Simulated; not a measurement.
# EuN (rocksalt): exact exchange against the cheap answer

An exercise on one series of results from a longer session: the logs are not shown, and one member is left open.

Computed with an electronic-structure code (DFT at several levels, plane waves, PAW, unless a step's input says otherwise).

1 further run of the same task is left out (set aside as unsound or not needed).

## Starting point

Symmetry: Fm-3m, No. 225, cubic system. Conventional cell: a = 5.014 Å, b = 5.014 Å, c = 5.014 Å, α = 90.00°, β = 90.00°, γ = 90.00°. Around Eu (site symmetry m-3m) lie 6 N at 2.51 Å. N (site symmetry m-3m) is surrounded by 6 Eu at 2.51 Å.

Coordinates:

```cif
data_structure
_symmetry_space_group_name_H-M 'P 1'
_symmetry_Int_Tables_number 1
_cell_length_a 3.5454
_cell_length_b 3.5454
_cell_length_c 3.5454
_cell_angle_alpha 60.000
_cell_angle_beta 60.000
_cell_angle_gamma 60.000
_cell_volume 31.51
loop_
_atom_site_label
_atom_site_type_symbol
_atom_site_fract_x
_atom_site_fract_y
_atom_site_fract_z
_atom_site_occupancy
Eu1 Eu 0.50000 0.50000 0.50000 1
N1 N 0.00000 0.00000 0.00000 1
```

At PBE+U (U_eff = 6 eV on Eu 4f), an earlier run found 1.49 GPa for this cell of 15.757 Å³/atom (8×8×8 mesh), no gap, moments in the atoms' spheres Eu 5.96; N -0.18 μB.

All runs below keep this geometry.

Levels to run, all on a 6×6×6 mesh: PBE with U = 6 eV on Eu 4f; PBE; HSE06 form (fraction 0.35); LC-ωPBE; HSE06 form (screening 0.15 Å⁻¹). Hardware: 4 threads of Arm Neoverse V1, shared host.

Set-up of the first run:

input.yaml reads:

```yaml
crystal:
  lattice:
    - [0.0, 2.5069990537, 2.5069990537]
    - [2.5069990537, 0.0, 2.5069990537]
    - [2.5069990537, 2.5069990537, 0.0]
  atoms:
    - { symbol: Eu, position: [0.5, 0.5, 0.5], spin: 6.55 }
    - { symbol: "N", position: [0.0, 0.0, 0.0] }
basis:
  ecutwfc: 420
  ecutrho_ratio: 4
kpoints:
  mp_grid: { grid: [6, 6, 6] }
hamiltonian:
  xc: pbe
  hubbard: { sites: [{ species: Eu, l: f, u_eff: 6.0 }] }
scf:
  occupations: { method: gaussian, width: 0.05 }
  lower_state_search: "off"
output:
  forces: true
  stress: true
  eigenvalues: true
  populations: true
  hubbard: { sites: [{ species: Eu, l: f }] }
  write_density: true
  write_potential: true
  elf: true
  volumetric_format: npy
magnetization:
  spin_polarized: true
checkpoint:
  read: start.run
  write: ck
  compress: false
  write_wavefunctions: false
  write_every: 100000
```

start.run is the folder with the converged state of an earlier run on this cell.

Command:

```console
> dft run input.yaml --threads 4 --pin off --max-ram 6144MiB --backend cpu --events-out ev --progress --plain --runs-dir out
```

Among the steps run: PBE with U = 6 eV on Eu 4f; PBE; HSE06 form (fraction 0.35); LC-ωPBE; HSE06 form (screening 0.15 Å⁻¹).

One of the session's tables, all rows but one given; the rest of the session is left out.

It belongs to the step «The sweep». 

| level | largest spin moment (μB) |
| --- | --- |
| PBE with U = 6 eV on Eu 4f | 5.96 |
| PBE | 6.15 |
| HSE06 form (fraction 0.35) | 5.97 |
| LC-ωPBE | ? |
| HSE06 form (screening 0.15 Å⁻¹) | 5.97 |

Estimate the missing values for LC-ωPBE.

**Answer.** largest spin moment (μB): 6.24. In the column «largest spin moment (μB)» it is the highest.

Limits of these values: «metal» means no gap on the mesh; bands that overlap can still move apart without opening one. Gaps are over this coarse mesh alone, and total energies of different levels can't be compared. The program warned that the SCF threshold is loose for the stress of this hybrid run. Warnings in the runs' records: filled band counts differ across k points, stress scf threshold loose, stress exchange threshold loose, stability check not made.

Cost: 6 timed runs behind this (inputs of 2 atoms) needed 1.3 s to 2.4 min of wall time each (median 34 s), on 4 threads of Arm Neoverse V1. Of these: PBE single point, 1.3 s; PBE+U single point (2 runs), 1.6 to 2.3 s each; LC-wPBE single point, 2.4 min. Each time covers all that its run computed. The machines were shared, and the program was a development build.
